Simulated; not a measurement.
What a trial cell of Fe3B relaxes into

Computed with an electronic-structure code, DFT PBE, scalar-relativistic, plane waves, PAW. Cutoff 420 eV, Γ-centred k mesh, Gaussian smearing, collinear spin, first started from parallel moments.

This is the end of a relaxation of cell and atoms.

```
CELL_PARAMETERS angstrom
4.27288 0.00000 0.00000
0.00000 4.27288 0.00000
0.00000 0.00000 4.27288
ATOMIC_POSITIONS crystal
Fe 0.00000 0.50000 0.25000
Fe 0.00000 0.50000 0.75000
Fe 0.25000 0.00000 0.50000
Fe 0.75000 0.00000 0.50000
Fe 0.50000 0.75000 0.00000
Fe 0.50000 0.25000 0.00000
B 0.00000 0.00000 0.00000
B 0.50000 0.50000 0.50000
```

The zero of energy is the elements' standard structures at the same level; no fitted shifts are applied.

Question: What space group does it have?

Answer: Pm-3n (No. 223). Conventional cell: a = 4.273 Å. Around Fe lie 2 Fe at 2.14 Å, 4 B at 2.39 Å and 8 Fe at 2.62 Å; around B lie 12 Fe at 2.39 Å.

Question: What is its formation energy per atom?

Answer: 0.14 eV/atom.

Question: Is it a metal?

Answer: Yes, bands cross the Fermi level on the 10×10×10 mesh.

Question: What net moment does it keep?

Answer: 1.35 μB per atom, with site moments up to 1.83 μB.

The final run used a 10×10×10 mesh on its 8-atom cell and 0.10 eV smearing. For metals, differences of a few meV/atom aren't resolved. The cell came from a trial start, so Fe3B may not exist in this structure.

Cost: 2 runs of about 3.7 core-minutes in all, on Intel Xeon Platinum 8488C (Sapphire Rapids) (shared hosts).